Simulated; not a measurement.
Structures of VI₃: which is lowest?

Plane-wave DFT with scalar-relativistic PAW potentials, cutoff 420 eV, Γ-centred meshes chosen by cell and gap, Gaussian smearing with energies taken to zero width. Every cell was relaxed (cell and atoms) in a run of its own, within the symmetry of its start. Functional: PBE.

Relaxed structures (starts from databases or built by putting these elements on another compound's sites):
A. Pm-3m, 4 atoms in the computed cell, a = 5.555 Å; sites (symmetry × multiplicity) V m-3m × 1, I 4/mm.m × 3; start: built
B. P6/mmm, 4 atoms in the computed cell, a = 5.509 Å, c = 5.453 Å; sites (symmetry × multiplicity) V 6/mmm × 1, I -6m2 × 2 + 6/mmm × 1; start: built

**Question.** Rank them by energy. Could pressure change the order?

**Answer.**
| structure | group | E − E(lowest) (meV/atom) | V (Å³/atom) | gap on mesh (eV) |
| --- | --- | --- | --- | --- |
| A | Pm-3m | 0.0 | 42.85 | 0.00 |
| B | P6/mmm | 173 | 35.83 | 0.00 |

A is lowest, 173 meV/atom under B. B is denser by 7.01 Å³/atom, so pressure favours it: ΔE/ΔV, with ΔE in eV and 1 eV/Å³ = 160.2 GPa, gives about 4.0 GPa for equal enthalpy if both cells were rigid, a rough figure since the two compress differently. Other structures may lie lower than all of these, and vibrations aren't counted.

Spin-orbit coupling is left out, which matters for the bands of heavy elements. The cell holds one magnetic atom, so it can only be ferromagnetic; an antiferromagnetic order may lie lower. Magnetic cells started from one order each; another order can shift an energy by tens of meV per atom.

Cost: of two timed runs behind this (PBE cell relaxation; inputs of 4 atoms), the shorter took 70 s of wall time and the longer 2.7 min, on one thread of Arm Neoverse V2. Launch command: `dft run input.yaml --threads 1 --pin off --max-ram 2560MiB --backend cpu --events-out ev --progress --plain --runs-dir out`. The hosts were shared with other jobs. The program was a development build.
